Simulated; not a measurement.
## Relaxing Nb₂Si

All numbers below come from DFT PBE, scalar-relativistic, plane waves, PAW. Cutoff 420 eV, Γ-centred k mesh, Gaussian smearing, no spin polarisation in the final step.

This is the end of a relaxation of cell and atoms.

```yaml
crystal:
  lattice:
    - [4.56003, 0.00000, 0.00000]
    - [-2.28002, 3.94911, 0.00000]
    - [0.00000, 0.00000, 2.79087]
  atoms:
    - { symbol: Nb, position: [0.33333, 0.66667, 0.32351] }
    - { symbol: Nb, position: [0.66667, 0.33333, 0.67649] }
    - { symbol: Si, position: [0.00000, 0.00000, 0.00000] }
```

The zero of energy is the elements' standard structures at the same level; no fitted shifts are applied.

(1) What space group does it have?

(2) How far does it lie from the elements in energy?

(3) Is it a metal?

## Answers

(1) P-3m1 (No. 164). Conventional cell: a = 4.560 Å, c = 2.791 Å. Nb has 3 Si at 2.78 Å, 5 Nb at 2.79–2.81 Å, 3 Nb at 3.19 Å and 3 Si at 3.24 Å; around Si lie 6 Nb at 2.78 Å, 2 Si at 2.79 Å and 6 Nb at 3.24 Å.

(2) -0.10 eV/atom.

(3) Yes, bands cross the Fermi level on the 12×12×16 mesh.

The final run used a 12×12×16 mesh on its 3-atom cell and 0.10 eV smearing. The k mesh leaves about 4 meV/atom of noise in metals. The cell came from a trial start, so Nb₂Si may not exist in this structure.

Cost: 3 runs of about 1.6 core-minutes in all, on Arm Neoverse V2 (shared hosts).